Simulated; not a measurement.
Theory: DFT PBE, scalar-relativistic, plane waves, PAW. All cells share a 420 eV cutoff and Γ-centred k meshes spaced at most about 0.3 Å⁻¹ (about 0.25 or finer for metals, 2π included). No spin polarisation in the final relaxations.

All energies are static (0 K, no zero-point motion).

Two relaxed structures of Li2TaO3:

A.

```
Li Ta O
1.0
     2.87490    0.00000    0.00000
     0.00000    2.87490    0.00000
     0.00000    0.00000    8.90107
Li Ta O
2 1 3
Direct
  0.00000 0.00000 0.85115
  0.50000 0.50000 0.62348
  0.50000 0.50000 0.16465
  0.00000 0.00000 0.64990
  0.00000 0.00000 0.24831
  0.50000 0.50000 0.96251
```

B.

```
Li Ta O
1.0
     3.80905    0.00000    0.00000
    -1.90453    3.29874    0.00000
     0.00000    0.00000    4.13363
Li Ta O
2 1 3
Direct
  0.66667 0.33333 0.59267
  0.33333 0.66667 0.40733
  0.00000 0.00000 0.00000
  0.66667 0.33333 0.10322
  0.33333 0.66667 0.89678
  0.00000 0.00000 0.50000
```

Question: Which would you expect to be lower, and how large is the difference?

Answer: B is lower, by 221 meV/atom. A has space group P4mm (No. 99), 12.3 Å³/atom and no gap on its mesh; B has Li and Ta ordered on caesium chloride sites, space group P-3m1 (No. 164), 8.7 Å³/atom and no gap. Counting O atoms around Li and Ta (those within 1.25 times the shortest such distance or 1.15 times the sum of covalent radii, 1.27 where that leaves under three; a plus sign parts nearer from farther groups; a slash parts the counts of unlike sites), A has Li 4/1+4, Ta 1+4 and B has Li 5, Ta 8. Both come from invented guesses. A third cell relaxed alike, in I4/mmm, lies 0.33 eV/atom below the lower of the two.

These runs have no spin–orbit coupling, which can matter for Ta. In P4mm, P-3m1 an odd number of electrons in the primitive cell allows no gap without spin; a larger cell or a magnetic state could open one. Cells relaxed within their symmetry can be saddle points.

B's advantage of 221 meV/atom probably reflects its more complete ionic and Ta–O bonding. A is less a compact oxide than a stack of slabs: a wide empty region separates the basal oxygens of the TaO₅ pyramids from the next Li–O layer, and one oxygen in three has only Li neighbours. That sacrifices both Madelung energy and covalent mixing of O 2p with Ta 5d. The short apical Ta–O bond in A recovers part of the loss, as may d–d overlap across its square Ta net, where the 2.87490 Å spacing is close to that in elemental tantalum.

Formal charges give Ta(IV), d¹, so a partly filled d band is the natural reading of the metallic result in both cells. B is nevertheless only the better of two poor candidates: the I4/mmm cell lies far below it, and eightfold Ta is unusual where octahedra are the norm. Nothing here tests Li₂TaO₃ against disproportionation into Ta(V) oxides and tantalum metal.

Timing: 3 of the runs behind this (PBE cell relaxation; inputs of 6 atoms) took 2.3 to 6.1 min of wall time each, on one thread of Intel Xeon at 2.5 GHz (Skylake/Cascade Lake). Launch command: `dft run input.yaml --threads 1 --pin off --max-ram 2560MiB --backend cpu --events-out ev --progress --plain --runs-dir out`. The hosts were shared with other jobs. The program was a development build.
